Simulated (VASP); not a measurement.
PdS2:

```
Pd S
1.0
     3.51405    0.00000    0.00000
    -1.75703    3.04326    0.00000
     0.00000    0.00000    5.66889
Pd S
1 2
Direct
  0.00000 0.00000 0.00000
  0.33333 0.66667 0.25200
  0.66667 0.33333 0.74800
```

The cell comes from a database or a generator and needn't be the stable form of this composition.

Program: VASP 6.6.1. Alike in all runs: task single point; spin collinear, ferromagnetic start; cell as given; k mesh 6 × 6 × 4; cutoff (eV) 520; smearing gaussian 0.05 eV.

Problem. Order these runs on this cell by their pressure, lowest first.
A. level r2SCAN+U; potentials or basis VASP PAW PBE potentials, release 64 (Pd, S); U Pd d U = 2 eV
B. level r2SCAN; potentials or basis VASP PAW PBE potentials, release 64 (Pd, S); fixed moment (μB) 1
C. level LDA+U; potentials or basis VASP PAW LDA potentials, release 64 (Pd, S); U Pd d U = 5 eV

Solution. C (-15.9 GPa), A (-9.4 GPa), B (-7.3 GPa).

Caveats: the PAW data sets were made with another functional, which shifts forces and pressure a little (some runs); the total moment is fixed, so each spin has its own Fermi level (some runs).

Wall times with 3 atoms in the input: LDA+U single point, 48 s; r2SCAN single point, 2.2 min; r2SCAN+U single point, 2.7 min. They ran on one MPI rank of Intel Xeon Platinum 8488C (Sapphire Rapids). The times give a sense of scale, and aren't a controlled comparison. The hosts were shared with other jobs, which can slow a run.
